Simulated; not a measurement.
All numbers below come from DFT PBE, scalar-relativistic, plane waves, PAW. Settings: cutoff 420 eV, Γ-centred meshes spaced at most about 0.3 Å⁻¹, and about 0.25 Å⁻¹ or finer for metals (2π included), Gaussian smearing. No spin polarisation.

Temperature and zero-point effects are left out.

Two relaxed structures of TePd2Se5:

A.

```
CELL_PARAMETERS angstrom
5.87694 0.00000 0.00000
0.78369 6.10332 0.00000
0.04226 0.03988 6.16227
ATOMIC_POSITIONS crystal
Te 0.00000 0.50000 0.00000
Pd 0.00000 0.00000 0.00000
Pd 0.50000 0.00000 0.50000
Se 0.39205 0.90247 0.13484
Se 0.60795 0.09753 0.86516
Se 0.12550 0.87960 0.61846
Se 0.87450 0.12040 0.38154
Se 0.50000 0.50000 0.00000
```

B.

```
CELL_PARAMETERS angstrom
3.81708 0.00000 0.00000
-1.90854 3.30569 0.00000
0.00000 0.00000 13.74905
ATOMIC_POSITIONS crystal
Te 0.66667 0.33333 0.50000
Pd 0.33333 0.66667 0.24382
Pd 0.33333 0.66667 0.75618
Se 0.00000 0.00000 0.34355
Se 0.00000 0.00000 0.65645
Se 0.66667 0.33333 0.85455
Se 0.66667 0.33333 0.14545
Se 0.33333 0.66667 0.00000
```

Question: Which form is favoured at zero pressure, and by what margin per atom?

Answer: A is lower, by 74 meV/atom. A has space group P-1 (No. 2), 27.6 Å³/atom and no gap on its mesh; B has space group P-6m2 (No. 187), 21.7 Å³/atom and no gap. Counting Se atoms around Pd and Te (those within 1.25 times the shortest such distance or 1.15 times the sum of covalent radii, 1.27 where that leaves under three; a plus sign parts nearer from farther groups; the shortest distance is added where it exceeds 1.18 times the sum of covalent radii), A has Te 2+2, Pd 4 and B has Te 6 from 3.1 Å, Pd 6. A holds Se–Se chains (shortest 2.44 Å); in B the shortest Se–Se distance is 2.98 Å. The lower one is the more open, so pressure narrows the difference. Both come from invented guesses. The lowest form computed isn't among them: it has space group Cmcm (No. 63), 22.7 Å³/atom and lies 32 meV/atom below the best shown.

These runs have no spin–orbit coupling, which can matter for Te. Cells relaxed within their symmetry can be saddle points. Some structure types and database cells were kept out of the candidates from the start, so a known form may be missing.
